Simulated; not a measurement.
**A trial form of Ti2TeAs2**

Level of theory: DFT PBE, scalar-relativistic, plane waves, PAW. Cutoff 420 eV, Gaussian smearing, Γ-centred meshes. Cell and atoms relax first on a coarse mesh, the cell is then made exact in the group found at 0.06 to 0.08 Å, and last on a converged mesh; the steps can't lower the symmetry of their start. No spin polarisation.

This trial cell of Ti2TeAs2 was written down by chemical analogy (R3m, No. 160). Its size is a guess.

```cif
data_structure
_symmetry_space_group_name_H-M 'R3m:H'
_symmetry_Int_Tables_number 160
_cell_length_a 3.7000
_cell_length_b 3.7000
_cell_length_c 26.7000
_cell_angle_alpha 90.000
_cell_angle_beta 90.000
_cell_angle_gamma 120.000
_cell_volume 316.55
loop_
_atom_site_label
_atom_site_type_symbol
_atom_site_symmetry_multiplicity
_atom_site_Wyckoff_symbol
_atom_site_fract_x
_atom_site_fract_y
_atom_site_fract_z
_atom_site_occupancy
Ti1 Ti 3 a 0.33333 0.66667 0.06467 1
Ti2 Ti 3 a 0.33333 0.66667 0.26867 1
Te1 Te 3 a 0.00000 0.00000 0.20500 1
As1 As 3 a 0.66667 0.33333 0.12133 1
As2 As 3 a 0.00000 0.00000 0.00000 1
```

The zero of energy is the elements' standard structures at the same level; no fitted shifts are applied.

Task: Which structure results?

Result: The symmetry stays R3m (No. 160). The volume per atom shrinks by 0.6 %, from 21.1 to 21.0 Å³. The shortest distance goes from 2.62 Å (Ti–As) to 2.56 Å (Ti–As). Conventional cell: a = 3.670 Å, c = 26.981 Å. Ti on its first site has 6 As at 2.56–2.61 Å; Ti on its second site is surrounded by 3 As at 2.57 Å and 3 Te at 2.78 Å; Te is surrounded by 3 Ti at 2.78 Å; As on its first site has 3 Ti at 2.56 Å; As on its second site is surrounded by 6 Ti at 2.57–2.61 Å.

```
Ti Te As
1.0
     1.83505    1.05947    8.99352
    -1.83505    1.05947    8.99352
     0.00000   -2.11894    8.99352
Ti Te As
2 1 2
Cartesian
  0.0000 0.0000 16.4519
  0.0000 0.0000 10.4422
  0.0000 0.0000 21.2402
  0.0000 0.0000 6.0212
  0.0000 0.0000 26.9752
```

Task: How does it come out in energy, and is it a metal?

Result: The formation energy is −0.66 eV/atom and the gap on the 12×12×12 mesh of the 5-atom cell is 0 eV (a metal).

A negative formation energy is needed for stability but isn't enough: competing phases decide.

The last run used Gaussian smearing of 0.10 eV. These runs have no spin–orbit coupling, which can matter for Te. The reference forms of As and Te are held partly by dispersion forces, which this level lacks. A later test with randomly moved atoms came back to the same energy, though modes that don't fit the test's cell weren't probed.

Wall times with 5 atoms in the input, where recorded: PBE single point, 38 s; PBE cell relaxation (2 runs), 40 s to 3.7 min each. They ran on one thread of Intel Xeon Platinum 8375C (Ice Lake). Launch command: `dft run input.yaml --threads 1 --pin off --max-ram 2560MiB --backend cpu --events-out ev --progress --plain --runs-dir out`. The times give a sense of scale, and aren't a controlled comparison. The hosts were shared, and the program was a development build.
